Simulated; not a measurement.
# 5 guesses for KAgBi₂As₃ and where they end

These are results of DFT PBE, scalar-relativistic, plane waves, PAW, not measurements. All cells share a 420 eV cutoff and Γ-centred k meshes spaced about 0.3 Å⁻¹ or finer (0.25 for metals, 2π included). No spin polarisation in the final relaxations.

Each guess was relaxed in cell and atoms at zero pressure, within the symmetry of its start. All energies are static (0 K, no zero-point motion). Coordination counts As atoms around Ag, Bi and K (those within 1.25 times the shortest such distance or 1.15 times the sum of covalent radii, 1.27 where that leaves under three; a plus sign parts nearer from farther groups; a slash parts the counts of unlike sites).

| guess | made from | start group | V start (Å³/atom) | end group | V end (Å³/atom) | coordination at the end | gap on mesh (eV) | E over the lowest end (meV/atom) |
| --- | --- | --- | --- | --- | --- | --- | --- | --- |
| 1 | random cell | P-6m2 | 30.1 | P-6m2 | 32.4 | K 6, Ag 3, Bi 4 | 0 | 73 |
| 2 | a cell proposed by chemical analogy | P-6m2 | 25.8 | P-6m2 | 29.2 | K 6, Ag 3, Bi 3+3 | 0 | 18 |
| 3 | K/Ag/Bi/vacancy ordered on a cell of K2Se | P3m1 | 27.2 | ? | ? | ? | ? | ? |
| 4 | random cell | P4mm | 29.7 | P4mm | 31.4 | K 5, Ag 4, Bi 1+2 | 0 | 145 |
| 5 | a cell proposed by chemical analogy | R3m | 25.9 | R3m | 28.9 | K 6, Ag 3, Bi 3/3+3 | 0 | 0 |

Guess 3 as it starts:

```cif
data_structure
_symmetry_space_group_name_H-M 'P3m1'
_symmetry_Int_Tables_number 156
_cell_length_a 4.4771
_cell_length_b 4.4771
_cell_length_c 10.9666
_cell_angle_alpha 90.000
_cell_angle_beta 90.000
_cell_angle_gamma 120.000
_cell_volume 190.37
loop_
_atom_site_label
_atom_site_type_symbol
_atom_site_symmetry_multiplicity
_atom_site_Wyckoff_symbol
_atom_site_fract_x
_atom_site_fract_y
_atom_site_fract_z
_atom_site_occupancy
K1 K 1 a 0.00000 0.00000 0.41667 1
Ag1 Ag 1 c 0.66667 0.33333 0.58333 1
Bi1 Bi 1 b 0.33333 0.66667 0.25000 1
Bi2 Bi 1 a 0.00000 0.00000 0.91667 1
As1 As 1 b 0.33333 0.66667 0.00000 1
As2 As 1 a 0.00000 0.00000 0.66667 1
As3 As 1 c 0.66667 0.33333 0.33333 1
```

Question: Fill in the missing row: what does this guess relax into, and where does it rank?

Answer: It ends in space group P3m1 (No. 156), with a = 4.469 Å, c = 13.821 Å, 34.1 Å³/atom and no gap. It lies 102 meV/atom over the lowest end, above guess 1 and below guess 4. Counting As atoms around Ag, Bi and K, this end has K 4, Ag 3, Bi 4 and the lowest (guess 5) has K 6, Ag 3, Bi 3/3+3.

```
CELL_PARAMETERS angstrom
4.46851 0.00000 0.00000
-2.23426 3.86985 0.00000
0.00000 0.00000 13.82084
ATOMIC_POSITIONS crystal
K 0.66667 0.33333 0.45008
Ag 0.33333 0.66667 0.68250
Bi 0.00000 0.00000 0.19933
Bi 0.66667 0.33333 0.88540
As 0.00000 0.00000 0.97456
As 0.66667 0.33333 0.68136
As 0.33333 0.66667 0.29344
```

Formation energies are uncorrected and refer to the elements' standard structures at the same level.

Question: Is the lowest end bound against the elements?

Answer: Yes: its formation energy is −0.08 eV/atom. It lies below the elements, which doesn't yet make it stable against other compounds or structures.

These runs have no spin–orbit coupling, which can matter for Bi. A magnetic state wasn't ruled out in cells without spin, among them R3m, P-6m2 at 29.2 Å³/atom, P-6m2 at 32.4 Å³/atom, P3m1, P4mm. The reference form of As is held partly by dispersion forces, which this level lacks. Cells relaxed within their symmetry can be saddle points. A lower structure may well exist outside this small set. Some types were kept out of the candidates beforehand, so the set may lack a known form.

Time and hardware: 10 of the runs behind this (PBE cell relaxation; inputs of 7 atoms) took 46 s to 12 min of wall time each (median 3.1 min), on 1 to 4 threads of Arm Neoverse V2. Launch command of the longest: `dft run input.yaml --threads 1 --pin off --max-ram 2560MiB --backend cpu --events-out ev --progress --plain --runs-dir out`. The hosts were shared, and the program was a development build.
